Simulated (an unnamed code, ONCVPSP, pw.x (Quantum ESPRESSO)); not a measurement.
**Equation-of-state test of one ONCV potential (silicon)**

```
Element                 : Si
Generator               : ONCVPSP 4.0.1.1 (patched build)
Type                    : optimised norm-conserving Vanderbilt (ONCV)
Functional              : PBE
Relativity              : scalar-relativistic
Frozen core             : [Ne]
Valence charge          : 4
Reference configuration : 3s2 3p2
Partial waves           : 3s: rc 1.50 bohr, ncon 4, nbas 7, qcut 4.5 1/bohr, 2 projectors, debl 2.6 Ha; 3p: rc 2.30 bohr, ncon 4, nbas 8, qcut 3.4 1/bohr, 3 projectors, debl 2.9 Ha; d scattering state at 0.21 Ha: rc 2.30 bohr, ncon 4, nbas 8, qcut 4.8 1/bohr, 2 projectors, debl 4 Ha
Local potential         : polynomial inside 1.05 bohr (lpopt 5, dvloc0 0 Ha)
Core correction         : Teter function, fcfact 6, rcfact 1.55
```

Crystal test: diamond Si in pw.x 7.5, no spin, 8³ k-points, Fermi–Dirac smearing 0.01 Ry, cutoffs 65/260 Ry. The reference is all-electron LAPW (unnamed code) with the same functional, mesh and smearing; V0 and B0 come from Birch–Murnaghan fits to the pressures at five volumes. Errors are pseudo minus all-electron; Δ is the rms difference of the E(V) curves that follow from these fits, minima aligned, over ±6 % about the mean V0. Mesh and smearing are coarse, so the numbers serve the comparison and aren't converged zero-temperature values; the lattice is a test structure that the element need not adopt.

```
V (Å³/atom)  P all-electron (GPa)  P pseudo (GPa)
     19.440                  5.01            4.09
     19.951                  2.31            1.41
     20.463                 -0.05           -0.94
     20.975                 -2.12           -2.99
     21.486                 -3.93           -4.78
```

All-electron: a0 = 5.469 Å (V0 = 20.45 Å³/atom), B0 = 88.5 GPa.

Pseudopotential: mean pressure error (GPa): -0.89; a0 (Å): 5.451; a0 error (%): -0.33; B0 error (%): +3.7; Δ (meV/atom): 3.9.

At the middle volume, how do free energy and pressure move when the wave cutoff is lowered (ecutrho kept at four times it)?

```tsv
cutoff (Ry)	shift of F (meV/atom)	shift of P (GPa)
29	+7.2	+0.04
39	+4.9	+0.00
52	+1.4	-0.03
```

Input at the middle volume:

```
&control
  calculation='scf', prefix='x', pseudo_dir='./', outdir='./tmp', tstress=.true., disk_io='none'
/
&system
  ibrav=0, nat=2, ntyp=1, ecutwfc=65, ecutrho=260, nbnd=11,
  occupations='smearing', smearing='fd', degauss=0.01
/
&electrons
  conv_thr=1e-09, mixing_beta=0.4, electron_maxstep=70
/
ATOMIC_SPECIES
Si 1.0 Si.UPF
CELL_PARAMETERS angstrom
  0.00000000 2.73520428 2.73520428
  2.73520428 0.00000000 2.73520428
  2.73520428 2.73520428 0.00000000
ATOMIC_POSITIONS crystal
Si 0.0000 0.0000 0.0000
Si 0.2500 0.2500 0.2500
K_POINTS automatic
8 8 8 0 0 0
```

```bash
pw.x < Si.scf.in > Si.scf.out
```

Lines of the output:

```
Message from routine setup:
     using ibrav=0 with symmetry is DISCOURAGED, use correct ibrav instead
     lattice parameter (alat)  =       7.3098  a.u.
     unit-cell volume          =     276.1823 (a.u.)^3
     number of electrons       =         8.00
     number of Kohn-Sham states=           11
     kinetic-energy cutoff     =      65.0000  Ry
     charge density cutoff     =     260.0000  Ry
     scf convergence threshold =      1.0E-09
     Exchange-correlation= PBE
     number of k points=    29  Fermi-Dirac smearing, width (Ry)=  0.0100
     iteration #  1     ecut=    65.00 Ry     beta= 0.40
     total energy              =     -18.91266315 Ry
     estimated scf accuracy    <       0.05563450 Ry
     iteration #  2     ecut=    65.00 Ry     beta= 0.40
     total energy              =     -18.90992928 Ry
     estimated scf accuracy    <       0.01561843 Ry
     iteration #  3     ecut=    65.00 Ry     beta= 0.40
     total energy              =     -18.91063308 Ry
     estimated scf accuracy    <       0.00019915 Ry
     iteration #  4     ecut=    65.00 Ry     beta= 0.40
     c_bands:  1 eigenvalues not converged
     c_bands:  1 eigenvalues not converged
     total energy              =     -18.91065047 Ry
     estimated scf accuracy    <       0.00000217 Ry
     iteration #  5     ecut=    65.00 Ry     beta= 0.40
     total energy              =     -18.91065117 Ry
     estimated scf accuracy    <       0.00000019 Ry
     iteration #  6     ecut=    65.00 Ry     beta= 0.40
     total energy              =     -18.91065121 Ry
     estimated scf accuracy    <          7.6E-09 Ry
     iteration #  7     ecut=    65.00 Ry     beta= 0.40
     the Fermi energy is     6.2576 ev
!    total energy              =     -18.91065121 Ry
     estimated scf accuracy    <          3.2E-10 Ry
     smearing contrib. (-TS)   =      -0.00026972 Ry
     The total energy is F=E-TS. E is the sum of the following terms:
     one-electron contribution =       5.09146285 Ry
     hartree contribution      =       1.11543401 Ry
     xc contribution           =      -8.44242428 Ry
     ewald contribution        =     -16.67485408 Ry
     convergence has been achieved in   7 iterations
          total   stress  (Ry/bohr**3)                   (kbar)     P=       -9.40
     Message from routine punch:
     Nothing written, as per user request (disk_io='none')
```

The run at the middle volume (29 k-points, 7 iterations) took about 14 s on one core of a shared host (Intel(R) Xeon(R) Platinum 8259CL CPU @ 2.50GHz, 96 threads, 755 GiB, load 54).
